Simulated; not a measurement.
Here is an unrelaxed guess for SiGe5C6.

```cif
data_structure
_symmetry_space_group_name_H-M 'P3m1'
_symmetry_Int_Tables_number 156
_cell_length_a 3.5398
_cell_length_b 3.5398
_cell_length_c 17.3711
_cell_angle_alpha 90.000
_cell_angle_beta 90.000
_cell_angle_gamma 120.000
_cell_volume 188.50
loop_
_atom_site_label
_atom_site_type_symbol
_atom_site_symmetry_multiplicity
_atom_site_Wyckoff_symbol
_atom_site_fract_x
_atom_site_fract_y
_atom_site_fract_z
_atom_site_occupancy
Si1 Si 1 a 0.00000 0.00000 0.99973 1
Ge1 Ge 1 b 0.33333 0.66667 0.83299 1
Ge2 Ge 1 c 0.66667 0.33333 0.33299 1
Ge3 Ge 1 c 0.66667 0.33333 0.66650 1
Ge4 Ge 1 b 0.33333 0.66667 0.16650 1
Ge5 Ge 1 a 0.00000 0.00000 0.49973 1
C1 C 1 a 0.00000 0.00000 0.87437 1
C2 C 1 a 0.00000 0.00000 0.37437 1
C3 C 1 b 0.33333 0.66667 0.70800 1
C4 C 1 c 0.66667 0.33333 0.20800 1
C5 C 1 c 0.66667 0.33333 0.54152 1
C6 C 1 b 0.33333 0.66667 0.04152 1
```

The calculation used DFT PBE, scalar-relativistic, plane waves, PAW. Cutoff 420 eV; k points 6×6×1 on the computed 12-atom cell (Γ-centred); Gaussian smearing, width 0.10 eV; no spin polarisation.

The zero of energy is the elements' standard structures at the same level; no fitted shifts are applied.

Problem. How far from equilibrium is it?

Solution. The pressure is -26.4 GPa (the mean over three directions, positive in compression), the largest force is 0.77 eV/Å, and the energy is +0.76 eV/atom against the elements. The shortest distance is 2.17 Å.

Problem. Is it a good guess?

Solution. A rough one: relaxing gains about 0.42 eV/atom in 11 ionic steps and ends at +0.345 eV/atom on the finer mesh. The symmetry stays P3m1 (No. 156). The volume per atom shrinks by 24.1 %, from 15.7 to 11.9 Å³. The shortest distance goes from 2.17 Å (Ge–C) to 1.90 Å (Si–C). Conventional cell: a = 3.227 Å, c = 15.864 Å. Si is surrounded by 4 C at 1.90–1.96 Å; Ge on its first site has 4 C at 1.98–1.99 Å; C on its first site is surrounded by 1 Si at 1.90 Å and 3 Ge at 1.98 Å; 9 more sites not described.

The last run used a 12×12×2 mesh (in the run's order of axes) for its 12-atom cell and Gaussian smearing of 0.02 eV. The reference form of C is held partly by dispersion forces, which this level lacks. The relaxation can't lower the symmetry of the start, and the grade says only how near the guess is to its own end. A structure relaxed within its symmetry needn't be a true minimum.

Wall times with 12 atoms in the input, where recorded: PBE single point, 7.5 s; PBE cell relaxation (2 runs), 60 s to 2.8 min each. They ran on one thread of Arm Neoverse V1. Launch command: `dft run input.yaml --threads 1 --pin off --max-ram 2560MiB --backend cpu --events-out ev --progress --plain --runs-dir out`. This isn't a like-for-like benchmark. The hosts were shared, so the times are rough. The program was a development build.
